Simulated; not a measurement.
Computed with an electronic-structure code, DFT PBE, scalar-relativistic, plane waves, PAW. All cells share a 420 eV cutoff and Γ-centred k meshes spaced about 0.3 Å⁻¹ or finer (0.25 for metals, 2π included). Collinear spin in cells that started with moments and kept them past the coarse steps, no spin elsewhere.

These are static total energies at zero pressure. All come from trial cells, and lower structures may exist.

Question: These unrelaxed guesses for IrPt2 are each relaxed within their symmetry. Order them by the energy at which they end, lowest first.
A.

```
Ir Pt
1.0
    -1.37500    1.94500    4.12500
     1.37500   -1.94500    4.12500
     1.37500    1.94500   -4.12500
Ir Pt
1 2
Cartesian
  0.0000 0.0000 0.0000
  0.0000 0.0000 2.7500
  0.0000 0.0000 5.5000
```

B.

```
Ir Pt
1.0
     2.75000    0.00000    0.00000
     0.00000    2.75000    0.00000
     0.00000    0.00000   11.67000
Ir Pt
2 4
Direct
  0.00000 0.50000 0.91667
  0.50000 0.00000 0.08333
  0.00000 0.50000 0.58333
  0.50000 0.00000 0.41667
  0.00000 0.50000 0.25000
  0.50000 0.00000 0.75000
```

C.

```
Ir Pt
1.0
    -1.37500    1.37500    5.83500
     1.37500   -1.37500    5.83500
     1.37500    1.37500   -5.83500
Ir Pt
1 2
Direct
  0.00000 0.00000 0.00000
  0.33333 0.33333 0.00000
  0.66667 0.66667 0.00000
```

D.

```
Ir Pt
1.0
     2.75000    0.00000    0.00000
    -1.37500    2.38157    0.00000
     0.00000    0.00000    6.74000
Ir Pt
1 2
Direct
  0.00000 0.00000 0.00000
  0.33333 0.66667 0.33333
  0.66667 0.33333 0.66667
```

Answer: B (ends in P4/nmm, 0 meV/atom), D (ends in P-3m1, 54 meV/atom), C (ends in I4/mmm, 67 meV/atom), A (ends in Immm, 81 meV/atom).

For metals, differences of a few meV/atom aren't resolved. These runs have no spin–orbit coupling, which can matter for Ir and Pt. With atoms moved at random, P4/nmm and P-3m1 came back. Without a clear test, and held by symmetry: I4/mmm and Immm. Some structure types and database cells were kept out of the candidates from the start, so a known form may be missing.

Cost: 8 of the runs behind this (PBE cell relaxation; inputs of 3 to 6 atoms) took 6.4 s to 2 min of wall time each (median 50 s), on one thread of Intel Xeon Platinum 8488C (Sapphire Rapids). Launch command: `dft run input.yaml --threads 1 --pin off --max-ram 2560MiB --backend cpu --events-out ev --progress --plain --runs-dir out`. The hosts were shared with other jobs. The program was a development build.
